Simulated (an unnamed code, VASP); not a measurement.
**SiC in VASP and in the unnamed code**

INCAR

```
SYSTEM = SiC
PREC     = Accurate       ! precision mode
ENCUT    = 520            ! plane-wave cutoff, eV
EDIFF    = 1E-7           ! SCF threshold, eV
ISMEAR   = 0              ! smearing method
SIGMA    = 0.05           ! smearing width, eV
LREAL    = .FALSE.        ! projectors in reciprocal space
LASPH    = .TRUE.         ! aspherical terms in the spheres
NELM     = 100            ! most SCF steps
ALGO     = Normal         ! electronic algorithm
ISIF     = 2              ! what is computed and relaxed
LWAVE    = .FALSE.        ! write WAVECAR
LCHARG   = .TRUE.         ! write CHGCAR
LDIPOL   = .TRUE.       
IDIPOL   = 3            
DIPOL    = 0.5 0.5 0.235
GGA      = PE             ! functional
IVDW     = 12             ! dispersion correction
LELF     = .TRUE.         ! ELF
LVHAR    = .TRUE.       
LVACPOTAV= .TRUE.       
NBANDS   = 11             ! bands
```

KPOINTS

```
regular mesh
0
G
  9 9 1
  0 0 0
```

File POSCAR:

```
SiC
1.0
    3.0912139046      0.0000000000      0.0000000000
   -1.5456069523      2.6770697699      0.0000000000
    0.0000000000      0.0000000000     17.0000000000
C Si
1 1
Direct
    0.3333333333      0.6666666667      0.2352941176
    0.6666666667      0.3333333333      0.2352941176
```

Input for the unnamed code:

```yaml
crystal:
  lattice:
    - [3.0912139046, 0.0, 0.0]
    - [-1.5456069523, 2.6770697699, 0.0]
    - [0.0, 0.0, 17.0]
  atoms:
    - { symbol: C, position: [0.3333333333, 0.6666666667, 0.2352941176] }
    - { symbol: Si, position: [0.6666666667, 0.3333333333, 0.2352941176] }
basis:
  ecutwfc: 420
kpoints:
  mp_grid: { grid: [9, 9, 1] }
hamiltonian:
  xc: pbe
  dispersion: d3bj
scf:
  occupations: { method: gaussian, width: 0.05 }
output:
  forces: true
  eigenvalues: true
efield:
  axis: 3
  dipole_correction: true
  ramp_width: 0.04
```

Alike in both runs: task single point; functional PBE; dispersion D3(BJ); k mesh 9 × 9 × 1; occupations gaussian, width 0.05 eV; no spin polarisation.

|  | VASP | unnamed code |
| --- | --- | --- |
| version | VASP 6.6.1 | unnamed code |
| potentials or method | VASP PAW PBE potentials, release 64 (C, Si) | scalar-relativistic, plane waves, PAW |
| plane-wave cutoff (eV) | 520 | 420 |
| valence electrons in the cell | 8 | 8 |

VASP gave:

```
gap on the k mesh at the Fermi level (eV) : 2.57
least direct gap on the mesh (eV)         : 2.57
```

Problem. Which values does the unnamed code return?

Solution. gap on the k mesh at the Fermi level (eV): 2.58; least direct gap on the mesh (eV): 2.58.

Time and hardware:

- unnamed code: 2.1 s of wall time on 1 thread of an Arm Neoverse V2, started by `dft run input.yaml --threads 1 --pin off --max-ram 3072MiB --backend cpu --events-out ev --progress --plain --runs-dir out`.

Each run was timed once on a shared host, so it is rough. A run may also have computed things that aren't shown. The unnamed code was a development build.
